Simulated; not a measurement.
The calculation used an electronic-structure code, DFT PBE, scalar-relativistic, plane waves, PAW. All cells share a 420 eV cutoff and Γ-centred k meshes spaced about 0.3 Å⁻¹ or finer (0.25 for metals, 2π included). No spin polarisation in the final relaxations.

All energies are static (0 K, no zero-point motion). All come from trial cells, and lower structures may exist.

Question: These unrelaxed guesses for Cs3TlN2 are each relaxed within their symmetry. Order them by the energy at which they end, lowest first.
A.

```
CELL_PARAMETERS angstrom
4.28894 -5.57137 0.00000
4.28894 5.57137 0.00000
-2.26567 0.00000 5.15506
ATOMIC_POSITIONS crystal
Cs 0.00000 0.50000 0.00000
Cs 0.50000 0.00000 0.00000
Cs 0.00000 0.00000 0.00000
Tl 0.50000 0.50000 0.00000
N 0.08729 0.08729 0.62135
N 0.91271 0.91271 0.37865
```

B.

```
CELL_PARAMETERS angstrom
3.80666 2.19778 4.84244
-3.80666 2.19778 4.84244
0.00000 -4.39556 4.84244
ATOMIC_POSITIONS crystal
Cs 0.05408 0.57445 0.05408
Cs 0.05408 0.05408 0.57445
Cs 0.57445 0.05408 0.05408
Tl 0.08358 0.08358 0.08358
N 0.77679 0.77679 0.77679
N 0.65615 0.65615 0.65615
```

C.

```
CELL_PARAMETERS angstrom
7.23517 0.00000 0.00000
-3.61758 6.26584 0.00000
0.00000 0.00000 5.63896
ATOMIC_POSITIONS crystal
Cs 0.50000 0.00000 0.50000
Cs 0.00000 0.50000 0.50000
Cs 0.50000 0.50000 0.50000
Tl 0.00000 0.00000 0.50000
N 0.00000 0.00000 0.84925
N 0.00000 0.00000 0.15075
```

Answer: B (ends in R-3m, 0 meV/atom), A (ends in C2/m, 15 meV/atom), C (ends in P6/mmm, 123 meV/atom). Even the lowest end lies +0.06 eV/atom against the elements.

These runs have no spin–orbit coupling, which can matter for Tl. The R-3m cell has imaginary phonons, to 50i cm⁻¹ on its k mesh, which in a cell without a gap can be an artefact. Without a clear test, and held by symmetry: C2/m and P6/mmm. Some structure types and database cells were kept out of the candidates from the start, so a known form may be missing.

Timing: 6 of the runs behind this (PBE cell relaxation; inputs of 6 atoms) took 28 s to 4.7 min of wall time each (median 38 s), on one thread of Intel Xeon 6975P-C (Granite Rapids). Launch command: `dft run input.yaml --threads 1 --pin off --max-ram 2560MiB --backend cpu --events-out ev --progress --plain --runs-dir out`. The hosts were shared, and the program was a development build.
